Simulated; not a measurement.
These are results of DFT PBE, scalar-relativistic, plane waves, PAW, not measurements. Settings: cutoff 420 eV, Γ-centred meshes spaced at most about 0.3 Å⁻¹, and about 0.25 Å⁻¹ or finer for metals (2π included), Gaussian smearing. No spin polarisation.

Each guess is relaxed in cell and atoms at zero pressure, on a coarse mesh first where it starts far from rest and then on a converged one. The steps can't lower the symmetry of the start, but it can rise. Energies are static (0 K, no zero-point motion).

Two unrelaxed guesses for Lu₃As₂Pb₃:

A.

```yaml
crystal:
  lattice:
    - [5.26227, 0.00000, 0.00000]
    - [-2.63113, 4.55726, 0.00000]
    - [0.00000, 0.00000, 8.74127]
  atoms:
    - { symbol: Lu, position: [0.00000, 0.00000, 0.25995] }
    - { symbol: Lu, position: [0.00000, 0.00000, 0.74005] }
    - { symbol: Lu, position: [0.00000, 0.00000, 0.00000] }
    - { symbol: As, position: [0.33333, 0.66667, 0.00000] }
    - { symbol: As, position: [0.66667, 0.33333, 0.00000] }
    - { symbol: Pb, position: [0.33333, 0.66667, 0.50000] }
    - { symbol: Pb, position: [0.66667, 0.33333, 0.50000] }
    - { symbol: Pb, position: [0.00000, 0.00000, 0.50000] }
```

B.

```yaml
crystal:
  lattice:
    - [2.96387, 1.71119, 7.07055]
    - [-2.96387, 1.71119, 7.07055]
    - [0.00000, -3.42238, 7.07055]
  atoms:
    - { symbol: Lu, position: [0.09105, 0.09105, 0.09105] }
    - { symbol: Lu, position: [0.90895, 0.90895, 0.90895] }
    - { symbol: Lu, position: [0.50000, 0.50000, 0.50000] }
    - { symbol: As, position: [0.75453, 0.75453, 0.75453] }
    - { symbol: As, position: [0.24547, 0.24547, 0.24547] }
    - { symbol: Pb, position: [0.50000, 0.00000, 0.50000] }
    - { symbol: Pb, position: [0.50000, 0.50000, 0.00000] }
    - { symbol: Pb, position: [0.00000, 0.50000, 0.50000] }
```

Task: Which guess leads to the lower structure, and by how much?

Result: B ends lower, by 0.68 eV/atom. A: P6/mmm at 26.2 Å³/atom → P6/mmm at 38.5 Å³/atom; B: R-3m at 26.9 Å³/atom → R-3m at 28.5 Å³/atom. Counting Lu or Pb atoms around As (for each partner element, those within 1.25 times its shortest distance or 1.15 times the sum of covalent radii, where it is the nearest in units of that sum or under 1.3; a plus sign parts groups by distance over the sum of covalent radii), the end of A has As 3 and the end of B has As 1+3. End of A. Conventional cell: a = 5.387 Å, c = 12.253 Å. Lu on a site of symmetry 6mm has 1 Pb at 2.93 Å and 1 Lu at 3.19 Å; As is surrounded by 3 As at 3.11 Å and 3 Lu at 3.11 Å; Pb on a site of symmetry -6m2 has 6 Pb at 3.11 Å; 2 more sites not described. End of B. Conventional cell: a = 6.192 Å, c = 20.569 Å. Lu on a site of symmetry 3m is surrounded by 1 As at 2.66 Å, 1 Lu at 3.34 Å, 6 Pb at 3.52 Å, 3 As at 3.68 Å and 3 Lu at 3.98 Å; As has 1 Lu at 2.66 Å, 3 Pb at 3.10 Å and 6 Lu at 3.68–3.69 Å; Pb has 4 Pb at 3.10 Å, 2 As at 3.10 Å, 4 Lu at 3.52 Å and 2 Lu at 3.87 Å; 1 more site not described.

Ends held by symmetry can be saddle points. Neither end is the lowest form computed: that has space group Pmmm (No. 47) and lies 0.33 eV/atom below the better end. Spin–orbit coupling, which can matter for Pb, is left out. In R-3m, P6/mmm an odd number of electrons in the primitive cell allows no gap without spin; a larger cell or a magnetic state could open one. Some candidate types were left out of the draw beforehand, so a known form may be missing.
